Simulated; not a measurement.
Level of theory: DFT PBE, scalar-relativistic, plane waves, PAW. Cutoff 420 eV, Γ-centred meshes of about 0.25 Å⁻¹ or finer for metals and 0.3 Å⁻¹ for insulators (2π included), Gaussian smearing. Collinear spin where magnetic atoms keep a moment.

These are static total energies at zero pressure.

Two forms of CrC2 were relaxed alike.

1. (ferromagnetic moments up to 0.5 μB)

Space group P-3m1 (No. 164). a = 2.532 Å, b = 2.532 Å, c = 9.991 Å, α = 90.00°, β = 90.00°, γ = 120.00°
```
atom  site  symmetry       x       y       z
  Cr    2d       3m. 0.6667  0.3333  0.3970
   C    2c       3m. 0.0000  0.0000  0.2030
   C    2d       3m. 0.3333  0.6667  0.2038
```

2. (no moments)

Space group P6_3/mmc (No. 194). a = 2.587 Å, b = 2.587 Å, c = 15.768 Å, α = 90.00°, β = 90.00°, γ = 120.00°
```csv
atom,site,symmetry,x,y,z
Cr,4f,3m.,0.6667,0.3333,0.8925
C,2b,-6m2,0.0000,0.0000,0.7500
C,2d,-6m2,0.3333,0.6667,0.7500
C,4f,3m.,0.6667,0.3333,0.0210
```

Problem. Which would you expect to be lower, and how large is the difference?

Solution. Cell 1 is lower, by 242 meV/atom. Cell 1 has space group P-3m1 (No. 164), 9.2 Å³/atom and no gap on its mesh; cell 2 has space group P6_3/mmc (No. 194), 7.6 Å³/atom and no gap. Counting C atoms around Cr (those within 1.25 times the shortest such distance or 1.15 times the sum of covalent radii), cell 1 has Cr 6 and cell 2 has Cr 4. Cell 1 and cell 2 both hold C–C nets. Their magnetic states differ too, which can make part of the margin. Even the lower one lies +0.47 eV/atom against the reference forms of the elements (uncorrected), so neither is stable at this level. In cell 1, around Cr lie 6 C at 2.42–2.43 Å and 9 Cr at 2.52–2.53 Å; C on its first site has 3 C at 1.46 Å and 3 Cr at 2.43 Å; C on its second site has 3 C at 1.46 Å and 3 Cr at 2.42 Å. In cell 2, around Cr lie 4 C at 2.02–2.03 Å; around C on a site of symmetry -6m2 lie 3 C at 1.49 Å; C on a second site of symmetry -6m2 has 3 C at 1.49 Å; 1 more site not described. Both come from trial cells of a structure search.

No dispersion correction is applied, so the spacing and binding between layers, chains or molecules are poorly described (P-3m1), and this can change margins and order among such cells. Trial moments fell under 0.15 μB along the way in P6_3/mmc; another start might hold them. Cell 1 has imaginary phonons (to 114i cm⁻¹), so it is a saddle point at this level. Other cells relaxed within their symmetry can be saddle points.

Wall-clock times, where recorded: PBE cell relaxation (3 runs, 6 to 12 atoms), 41 s to 2.5 min each on one thread; PBE phonon run, 7.9 min on 3 threads. They ran on Intel Xeon Platinum 8488C (Sapphire Rapids). Launch command of the longest: `dft run input.yaml --threads 3 --pin off --max-ram 7680MiB --backend cpu --events-out ev --progress --plain --runs-dir out`. The times give a sense of scale, and aren't a controlled comparison. The hosts were shared, and the program was a development build.
